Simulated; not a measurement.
Computed with DFT PBE, scalar-relativistic, plane waves, PAW. Settings: cutoff 420 eV, Γ-centred meshes spaced at most about 0.3 Å⁻¹, and about 0.25 Å⁻¹ or finer for metals (2π included), Gaussian smearing. Cells run with spin keep no moment; the others have no spin polarisation.

All energies are static (0 K, no zero-point motion).

Compare these two cells of MgSi4N, each relaxed at this level.

A.

```yaml
crystal:
  lattice:
    - [0.00000, 3.52343, 3.52343]
    - [3.52343, 0.00000, 3.52343]
    - [3.52343, 3.52343, 0.00000]
  atoms:
    - { symbol: Mg, position: [0.00000, 0.00000, 0.00000] }
    - { symbol: Si, position: [0.37551, 0.37551, 0.87348] }
    - { symbol: Si, position: [0.37551, 0.87348, 0.37551] }
    - { symbol: Si, position: [0.37551, 0.37551, 0.37551] }
    - { symbol: Si, position: [0.87348, 0.37551, 0.37551] }
    - { symbol: N, position: [0.75000, 0.75000, 0.75000] }
```

B.

```yaml
crystal:
  lattice:
    - [4.89889, 0.00000, 0.00000]
    - [0.00000, 4.89889, 0.00000]
    - [0.00000, 0.00000, 4.89889]
  atoms:
    - { symbol: Mg, position: [0.00000, 0.00000, 0.00000] }
    - { symbol: Si, position: [0.71490, 0.71490, 0.71490] }
    - { symbol: Si, position: [0.28510, 0.28510, 0.71490] }
    - { symbol: Si, position: [0.28510, 0.71490, 0.28510] }
    - { symbol: Si, position: [0.71490, 0.28510, 0.28510] }
    - { symbol: N, position: [0.50000, 0.50000, 0.50000] }
```

Problem. Which is lower in energy, and by how much?

Solution. B is lower, by 73 meV/atom. A has space group F-43m (No. 216), 14.6 Å³/atom and no gap on its mesh; B has space group P-43m (No. 215), 19.6 Å³/atom and no gap. The shortest distance is 2.48 Å (Si–Si) in A and 1.82 Å (Si–N) in B. A holds Si–Si bonds in all directions (shortest 2.48 Å); in B the shortest Si–Si distance is 2.98 Å. The lower one is the more open, so pressure narrows the difference. Even the lower one lies +0.84 eV/atom against the reference forms of the elements (uncorrected), so neither is stable at this level. In A, around Mg lie 12 Si at 2.92 Å and 4 N at 3.05 Å; around Si lie 6 Si at 2.48–2.50 Å, 3 N at 2.92 Å and 3 Mg at 2.92 Å; around N lie 12 Si at 2.92 Å and 4 Mg at 3.05 Å (long contacts). In B, Mg is surrounded by 4 Si at 2.42 Å; Si has 1 N at 1.82 Å and 1 Mg at 2.42 Å; N has 4 Si at 1.82 Å. Both come from invented guesses. The lowest form computed isn't among them: it has space group P6/mmm (No. 191), 14.5 Å³/atom and lies 115 meV/atom below the best shown.

Cells relaxed within their symmetry can be saddle points. Some types were kept out of the candidates beforehand, so the set may lack a known form.

B's advantage most likely comes from its short, polar Si–N bonds. In A the nearest Si lies 2.92 Å from N, far beyond bonding range, so nitrogen sits almost unbound in a silicon-rich framework and its strong affinity for silicon goes unused. A's compact Si–Si network recovers part of that loss, which probably explains why the gap between the two is only modest.

B pays for its Si–N bonds elsewhere: its Si–Si contacts of 2.98 Å are too long for normal single bonds, leaving silicon valences poorly saturated. This fits the absence of a gap and the energy well above the elements, where nitrogen keeps its triple bond and silicon its tetrahedral network. Silicon and magnesium both form stable nitrides, so the positive energy reflects these arrangements and the nitrogen-poor composition, not weak metal–nitrogen bonding in general. Compression is unlikely to make A the ground state, since the P6/mmm form is both lower in energy and slightly denser.
